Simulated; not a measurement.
Input

```yaml
crystal:
  lattice:
    - [-1.3911307482, 1.3911307482, 1.3911307482]
    - [1.3911307482, -1.3911307482, 1.3911307482]
    - [1.3911307482, 1.3911307482, -1.3911307482]
  atoms:
    - { symbol: Co, position: [0.0, 0.0, 0.0] }
hamiltonian:
  xc: revpbe
  pseudopotentials:
    kind: paw
    paw:
      Co: "pseudopotentials/Co.paw"
basis:
  ecutwfc: 420
  fft_grid_basis: typed
kpoints:
  mp_grid: { grid: [26, 26, 26], shift: [0, 0, 0] }
magnetization:
  spin_polarized: false
scf:
  occupations: { method: fermi_dirac, width: 0.1 }
```

Terminal output

```
Engine: dft, aarch64-unknown-linux-gnu
Pseudopotentials: kind: paw
Pseudopotential: Co, paw, valence charge 17, recommended cutoff 420 eV (normal) 
Functional definition: revPBE
  parameter kappa = 1.245
  parameter beta = 0.06672455060314922
  exchange = pbe_x(kappa = kappa, mu = beta*pi^2/3)
  correlation = pbe_c(beta = beta)
Crystal: 1 atoms, lattice volume = 10.769 Å³
Basis set: ecut = 420 eV, 201 PW (Γ)
Bands: 13, of which v1, the nominal top of the filled ones, is band 9 counted from 1 (8 counted from 0)
Symmetry: 48 space group operations
Space group: Im-3m (ITA 229), of the structure as read, at distance tolerance 2.2e-5 Å
k-points: 511 of 17576
Non-local potential: Co, projectors of the file, l = 0: 3, l = 1: 2, l = 2: 3, l = 3: 1
PAW form: soft (Blöchl's): semilocal exchange-correlation on the pseudo side does not see the compensation charge
PAW frozen core: Co, regenerated for the run's functional, and the local potential with it (the file was generated under x = pbe(κ = 0.804, μ = 0.2195149727645171), c = pbe(β = 0.06672455060314922))
PAW one-centre angular grid: Co, 590 points (default); XC on 64 Gauss nodes
Initial density: superposition of atomic densities (neutral atoms: chi_scale 0, normalization atom), corrected by the library's trained network
Initial wavefunctions: pseudopotential atomic-orbital guess
Functional: x = revpbe(κ = 1.245, μ = 0.2195149727645171), c = pbe(β = 0.06672455060314922)
SCF iter   1: F=—  HF=-5129.227636 eV  |F-HF|=—  |Δ(HF+E_count)|=         —  Δρ=6.55e-3  dr2=1.97e-3  ethr=1.77e-3  ⟨swp⟩=5.0  Hψ=33145  notcnv=0
SCF iter   2: F=—  HF=-5129.227443 eV  |F-HF|=—  |Δ(HF+E_count)|=   1.92e-4  Δρ=1.53e-3  dr2=4.92e-5  ethr=1.16e-5  ⟨swp⟩=1.9  Hψ=13967  notcnv=0
SCF iter   3: F=—  HF=-5129.227441 eV  |F-HF|=—  |Δ(HF+E_count)|=   2.06e-6  Δρ=5.32e-4  dr2=4.94e-6  ethr=2.89e-7  ⟨swp⟩=2.2  Hψ=9080  notcnv=0
iter 4 did not close the SCF: its close was put off for the readings that it lacked (scf_convergence_deferred on its scf_iter line)
SCF iter   4: F=-5129.227443 eV  HF=-5129.227443 eV  |F-HF|=2.52e-8  |Δ(HF+E_count)|=   1.66e-6  Δρ=2.29e-5  dr2=9.03e-9  ethr=2.90e-8  ⟨swp⟩=2.1  Hψ=8708  notcnv=0
iter 5 did not close the SCF: its close was put off for the readings that it lacked (scf_convergence_deferred on its scf_iter line)
SCF iter   5: F=-5129.227443 eV  HF=-5129.227443 eV  |F-HF|=7.28e-12  |Δ(HF+E_count)|=   2.61e-8  Δρ=9.80e-7  dr2=2.20e-11  ethr=5.31e-11  ⟨swp⟩=2.0  Hψ=10680  notcnv=0
SCF iter   6: F=-5129.227443 eV  HF=-5129.227443 eV  |F-HF|=1.82e-12  |Δ(HF+E_count)|=  1.73e-11  Δρ=7.96e-8  dr2=1.85e-13  ethr=1.00e-12  ⟨swp⟩=1.2  Hψ=15774  notcnv=0
SCF 1 converged in 6 iterations: F = -5129.227443 eV  dr2 = 1.85e-13
SCF converged after 6 iterations
Free energy (F): -5129.227443 eV
Harris-Foulkes:  -5129.227443 eV  (|F-HF|=1.82e-12)
Internal energy: -5129.113183 eV  (E = F + TS)
E sigma→0 (E₀):  -5129.170313 eV
Entropy (-TS):   -0.114260 eV (-114.260 meV/atom)
Fermi energy:    18.795423 eV
--- Per-component energies (eV) ---
  E_band       = -239.016507
  E_kinetic    = 454.133978
  E_local      = -2822.148801  (includes V_loc(G=0)·N_el)
  E_nonlocal   = 453.862499
  E_hartree    = 1184.343303
  E_xc         = -159.120123
  E_vxc        = -205.126442  (∫ρ·V_xc dr)
  E_paw        = -1518.505277  (= ΣΔE_a)
  E_vpaw       = -488.424441  (= ΣTr[D̂ρ^β])
  E_aug_tail   = 0.000068  (compensation charges beyond the density's cutoff)
  E_ewald      = -2721.645877
  E_core_change = -0.032954  (= ΣΔE_core)
  E_smearing   = -0.114260  (= −TS)
  E_closure    = 0.000000  (closes the sum)
  Σ components = -5129.227443   (vs F -5129.227443, Δ=0.00e0)
```

Time and hardware: the run behind this took 1.6 s of wall time on 2 threads of Arm Neoverse V2. The host was shared, and the program was a development build.
